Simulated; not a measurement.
This MgZn2O3 structure is the end of a relaxation. The cell was found from a structure generator's guess, not taken from experiment.

Method: DFT PBE, scalar-relativistic, plane waves, PAW. Cutoff 420 eV, Γ-centred mesh, Gaussian smearing, no spin polarisation.

```
Mg Zn O
1.0
     3.26760    0.00000    0.00000
    -1.63380    2.82982    0.00000
     0.00000    0.00000    7.96447
Mg Zn O
1 2 3
Direct
  0.33333 0.66667 0.33044
  0.00000 0.00000 0.00186
  0.66667 0.33333 0.66660
  0.00000 0.00000 0.25268
  0.66667 0.33333 0.91747
  0.33333 0.66667 0.58094
```

The zero of energy is the elements' standard structures at the same level (O₂ as a molecule); no fitted shifts are applied.

Question: What space group does it have?

Answer: P3m1 (No. 156), with Mg and Zn ordered on zinc blende sites. Conventional cell: a = 3.268 Å, c = 7.964 Å. Mg is surrounded by 4 O at 1.99–2.00 Å; Zn on its first site has 4 O at 2.00 Å; Zn on its second site is surrounded by 4 O at 2.00–2.01 Å; O on its first site is surrounded by 3 Mg at 1.99 Å and 1 Zn at 2.00 Å; 2 more sites not described.

Question: How far does it lie from the elements in energy?

Answer: −1.813 eV/atom. It lies below the elements, which doesn't yet make it stable against other compounds or structures.

Question: Is it a metal?

Answer: No, the gap on the 12×12×4 mesh is 1.24 eV.

The last run used a 12×12×4 mesh (in the run's order of axes) for its 6-atom cell and Gaussian smearing of 0.02 eV. Kohn–Sham gaps at this level usually fall short of measured ones. A later test with randomly moved atoms came back to the same energy, though modes that don't fit the test's cell weren't probed.

Wall-clock times with 6 atoms in the input, where recorded: PBE single point, 0.9 s; PBE cell relaxation, 8.9 s. They ran on 4 threads of Arm Neoverse V2. Launch command: `dft run input.yaml --threads 4 --pin off --max-ram 8192MiB --backend cpu --events-out ev --progress --plain --runs-dir out`. The times give a sense of scale, and aren't a controlled comparison. The hosts were shared, and the program was a development build.
